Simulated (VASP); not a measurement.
The system is InAgI2.

```xyz
4
Lattice="4.7858 0.0000 0.0000 -2.3929 4.1446 0.0000 0.0000 0.0000 6.0702" Properties=species:S:1:pos:R:3 pbc="T T T"
In    0.0000    0.0000    0.0000
Ag    0.0000    0.0000    3.0351
I     0.0000    2.7631    1.6408
I     2.3929    1.3815    4.4294
```

The cell was built by a generator and needn't be a form met in nature.

| Property | Result |
| --- | --- |
| Program | VASP 6.6.1 |
| Task | relaxation of cell and atoms |
| Functional | RPBE |
| Potentials or basis | VASP PAW PBE potentials, release 64 (In_d, Ag, I) |
| Cutoff | 600 eV |
| k mesh | 7 × 7 × 5 |
| Occupations | gaussian, width 0.05 eV |
| Spin | no spin polarisation |

At the start: pressure 8.0 GPa; volume 30.10 Å³/atom.

Problem. Where does the relaxation end?

Solution. Over 15 steps the energy falls by 255.8 meV/atom and the volume is 38.53 Å³/atom (+28.0 %); space group P-3m1 (No. 164, to 0.05 Å).

Step by step:
```
step  energy change (eV)  largest force (eV/Å)  pressure (GPa)  volume (Å³)
   1              0.0000                0.3932            8.01       120.40
   2             -0.6995                0.2866            0.79       148.53
   3             -0.7225                0.2644            0.11       154.05
   4             -0.7079                0.2215           -0.88       165.49
   5             -0.7260                0.2497           -0.26       157.77
   6             -0.7803                0.2359           -0.25       157.74
   7             -0.9213                0.1663           -0.20       157.04
   8             -1.0165                0.0727            0.06       153.19
   9             -1.0230                0.0109           -0.03       154.35
  10             -1.0231                0.0188           -0.02       154.20
  11             -1.0230                0.0266           -0.01       154.05
  12             -1.0232                0.0170            0.01       153.89
  13             -1.0233                0.0069            0.02       153.73
  14             -1.0233                0.0051            0.03       153.70
  15             -1.0233                0.0020           -0.01       154.12
```

Final structure:
```
CELL_PARAMETERS angstrom
4.70822 0.00000 0.00000
-2.35411 4.07743 0.00000
0.00000 0.00000 8.02794
ATOMIC_POSITIONS crystal
In 0.00000 0.00000 0.00000
Ag 0.00000 0.00000 0.50000
I 0.33333 0.66667 0.29046
I 0.66667 0.33333 0.70954
```

Caveat: the volume moved by over 15 % at a fixed basis, so the end points are rough; the PAW data sets were made with another functional, which shifts forces and pressure a little.

The RPBE cell relaxation behind this (4 atoms in its input) took 21 min on one MPI rank of AMD EPYC 7R13 (Zen 3). Launch command: `mpirun -np 1 vasp_std > vasp.out`. The host was shared with other jobs, which can slow a run.
